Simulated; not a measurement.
Single sheet of BAs (a trial structure of the honeycomb type):

```
CELL_PARAMETERS angstrom
3.37505 0.00000 0.00000
-1.68753 2.92288 0.00000
0.00000 0.00000 28.00000
ATOMIC_POSITIONS crystal
B 0.33333 0.66667 0.50000
As 0.66667 0.33333 0.50000
```

Theory: DFT PBE+D3(BJ), scalar-relativistic, plane waves, PAW. Plane waves to 420 eV, a k mesh through Γ of 12×12×1 on the computed 4-atom cell and Gaussian smearing (0.02 eV); no spin polarisation. The sheet is isolated along c (Coulomb cut-off).

Two copies are stacked at this cell; shifts count in fractions of a and b, turns are about the origin, and heights relax. Binding counts from two free sheets, negative where bound; one atom of each layer keeps its place in the plane.

(1) Order the stackings from most to least strongly bound.
A. Upper layer turned by 180 degrees and shifted by (0.333, 0.667)
B. Upper layer shifted by (0, 0)
C. Upper layer shifted by (0.333, 0.667)
D. Upper layer turned by 180 degrees and shifted by (0, 0)
E. Upper layer shifted by (0.667, 0.333)
F. Upper layer turned by 180 degrees and shifted by (0.667, 0.333)
G. Upper layer shifted by (0.5, 0)
H. Upper layer turned by 180 degrees and shifted by (0.5, 0)

Gaps are read on the k points sampled, so a band crossing between them can be missed.

Results:

(1) F (-19.9 meV/Å²), C (-19.5 meV/Å²), E (-19.5 meV/Å²), G (-18.0 meV/Å²), H (-17.0 meV/Å²), A (-15.8 meV/Å²), D (-13.9 meV/Å²), B (-12.5 meV/Å²).

Wall times, where recorded: PBE+D3(BJ) cell relaxation (2 atoms), 69 s; PBE+D3(BJ) relaxation (8 runs, 4 atoms), 79 s to 3.9 min each. They ran on one thread of Intel Xeon at 2.5 GHz (Skylake/Cascade Lake). The times give a sense of scale, and aren't a controlled comparison. The hosts were shared with other jobs. The program was a development build.
